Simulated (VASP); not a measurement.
Runs of VASP 6.6.1 on Ru. Symmetry: Pm-3m, No. 221, cubic system. Conventional cell: a = 2.490 Å, b = 2.490 Å, c = 2.490 Å, α = 90.00°, β = 90.00°, γ = 90.00°. Around Ru (site symmetry m-3m) lie 6 Ru at 2.49 Å. The cell was built by a generator and needn't be a form met in nature.

| task | cell | k mesh | cutoff (eV) | gap on the mesh (eV) | pressure (GPa) | relaxed volume (Å³/atom) |
| --- | --- | --- | --- | --- | --- | --- |
| single point | Pm-3m, 15.44 Å³/atom | 8 × 8 × 8 | 520 | none | 1.3 | - |
| relaxation of cell and atoms | relaxed | 9 × 9 × 9 | 600 | none | 0.0 | 13.61 |
| relaxation of cell and atoms | relaxed | 8 × 8 × 8 | 600 | none | -0.3 | 15.53 |
| single point | Pm-3m, 14.19 Å³/atom | 8 × 8 × 8 | 520 | none | (b) | - |
| single point | Fm-3m, 13.54 Å³/atom | 9 × 9 × 9 | 520 | none | (a) | - |

Alike in all rows: level r2SCAN; potentials or basis VASP PAW PBE potentials, release 64 (Ru_pv); no spin polarisation; smearing gaussian 0.1 eV.

Task: Estimate the missing entries.

Result: (a) 1.6; (b) 27.0.

Caveats: the PAW data sets were made with another functional, which shifts forces and pressure a little (some runs); so large a pressure means that the cell lies far from this level's equilibrium, or that cutoff or potentials fall short (some runs); the potentials were made for another functional, which shifts forces and pressure (some runs); the run breaks the cell's symmetry a little (some runs).

A k mesh can miss the band edges, and the runs leave out spin-orbit coupling on Ru.

A gap of «none» marks a metal or a gap under the smearing width.

Wall times: r2SCAN single point (3 runs), 12 to 28 s each; r2SCAN cell relaxation (2 runs), 61 s to 3.8 min each. They ran on one MPI rank of Intel Xeon 6975P-C (Granite Rapids). Launch command: `mpirun -np 1 vasp_std > vasp.out`. This isn't a like-for-like benchmark. The hosts were shared with other jobs.
